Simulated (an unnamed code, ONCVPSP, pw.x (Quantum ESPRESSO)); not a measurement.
Equation-of-state test of one ONCV potential (Ta)

- Element: tantalum
- Generator: ONCVPSP 4.0.1
- Type: optimised norm-conserving Vanderbilt (ONCV)
- Functional: PBE
- Relativity: scalar-relativistic
- Frozen core: [Kr] 4d10 4f14
- Valence charge: 13
- Reference configuration: 5s2 5p6 5d3 6s2
- Partial waves: 5s+6s: rc 1.60 bohr, ncon 4, nbas 8, qcut 6.9 1/bohr, 2 projectors; 5p: rc 1.60 bohr, ncon 4, nbas 7, qcut 8.2 1/bohr, 2 projectors, debl 0.9 Ha; 5d: rc 2.00 bohr, ncon 4, nbas 9, qcut 5.6 1/bohr, 2 projectors, debl 4 Ha; f scattering state at 0.15 Ha: rc 1.80 bohr, ncon 4, nbas 7, qcut 6.7 1/bohr, 1 projector
- Local potential: polynomial inside 1.40 bohr (lpopt 5, dvloc0 1 Ha)
- Core correction: Teter function, fcfact 4.5, rcfact 1.4

In the p channel the program set the typed energies aside and used -1.448, 0.250 Ha.

Crystal test: sc Ta in pw.x 7.5, no spin, 12³ k-points, Fermi–Dirac smearing 0.01 Ry, cutoffs 70/280 Ry. The reference is all-electron LAPW (unnamed code) with the same functional, mesh and smearing; V0 and B0 come from Birch–Murnaghan fits to the pressures at five volumes. Errors are pseudo minus all-electron; Δ is the rms difference of the E(V) curves that follow from these fits, minima aligned, over ±6 % about the mean V0. Mesh and smearing are coarse, so the numbers serve the comparison and aren't converged zero-temperature values; the lattice is a test structure that the element need not adopt.

```tsv
V (Å³/atom)	P all-electron (GPa)	P pseudo (GPa)
19.357	10.29	10.53
19.867	5.78	5.97
20.376	1.79	1.95
20.885	-1.75	-1.61
21.395	-4.87	-4.76
```

All-electron: a0 = 2.742 Å (V0 = 20.63 Å³/atom), B0 = 143.1 GPa.

Pseudopotential: mean pressure error (GPa): +0.17; a0 (Å): 2.743; a0 error (%): +0.03; B0 error (%): +0.4; Δ (meV/atom): 0.7.

Q: At the middle volume, how do free energy and pressure move when the wave cutoff is lowered (ecutrho kept at four times it)?

A:

```
cutoff (Ry)  shift of F (meV/atom)  shift of P (GPa)
         32                +2447.3            -55.09
         42                 +511.5            -20.10
         56                  +24.9             -1.84
```

The run at the middle volume (84 k-points, 8 iterations) took about 12 s on one core of a shared host (AMD EPYC 9R14, 96 threads, 370 GiB, load 37).
